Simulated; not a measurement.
All numbers below come from DFT PBE+D3(BJ), scalar-relativistic, plane waves, PAW. Cutoff 420 eV, Γ-centred 6×6×2 mesh (7-atom cell), Gaussian smearing of 0.02 eV, no spin polarisation.

Formation energies are uncorrected and refer to the elements' standard structures at the same level. The references include crystalline Br.

Q: Propose a candidate for a trigonal semiconductor made of Br, Sr and Zn, with a gap near 2.5 eV, a formation energy near −1.66 eV/atom and about 37 Å³ per atom, in a cell of 7 atoms.

A: Sr2ZnBr4, space group P-3m1 (No. 164). Around Sr lie 6 Br at 3.05 Å and 1 Zn at 4.18 Å; Zn has 6 Br at 3.71 Å, 2 Sr at 4.18 Å and 6 Zn at 4.55 Å; Br on its first site is surrounded by 3 Sr at 3.05 Å; Br on its second site has 3 Sr at 3.05 Å and 3 Zn at 3.71 Å.

```cif
data_structure
_symmetry_space_group_name_H-M 'P-3m1'
_symmetry_Int_Tables_number 164
_cell_length_a 4.5462
_cell_length_b 4.5462
_cell_length_c 14.4579
_cell_angle_alpha 90.000
_cell_angle_beta 90.000
_cell_angle_gamma 120.000
_cell_volume 258.78
loop_
_atom_site_label
_atom_site_type_symbol
_atom_site_symmetry_multiplicity
_atom_site_Wyckoff_symbol
_atom_site_fract_x
_atom_site_fract_y
_atom_site_fract_z
_atom_site_occupancy
Sr1 Sr 2 c 0.00000 0.00000 0.71076 1
Zn1 Zn 1 a 0.00000 0.00000 0.00000 1
Br1 Br 2 d 0.33333 0.66667 0.60271 1
Br2 Br 2 d 0.66667 0.33333 0.81826 1
```

The volume per atom is 37.0 Å³. The density is 3.6 g/cm³, the energy over the elements is −1.664 eV/atom and the gap on the 6×6×2 mesh of the 7-atom cell is 2.54 eV.

The structure comes from a generated guess, relaxed at this level; another structure or a mixture of phases may lie lower. Other answers may fit too; this one was computed.

Kohn–Sham gaps at this level usually fall short of measured ones. A structure relaxed within its symmetry needn't be a true minimum.

Wall time of the runs with 7 atoms in the input, where recorded: PBE+D3(BJ) single point, 5.1 s; PBE+D3(BJ) cell relaxation (2 runs), 45 to 62 s each. They ran on one thread of Arm Neoverse V2. Launch command: `dft run input.yaml --threads 1 --pin off --max-ram 2560MiB --backend cpu --events-out ev --progress --plain --runs-dir out`. This isn't a like-for-like benchmark. The hosts were shared, and the program was a development build.
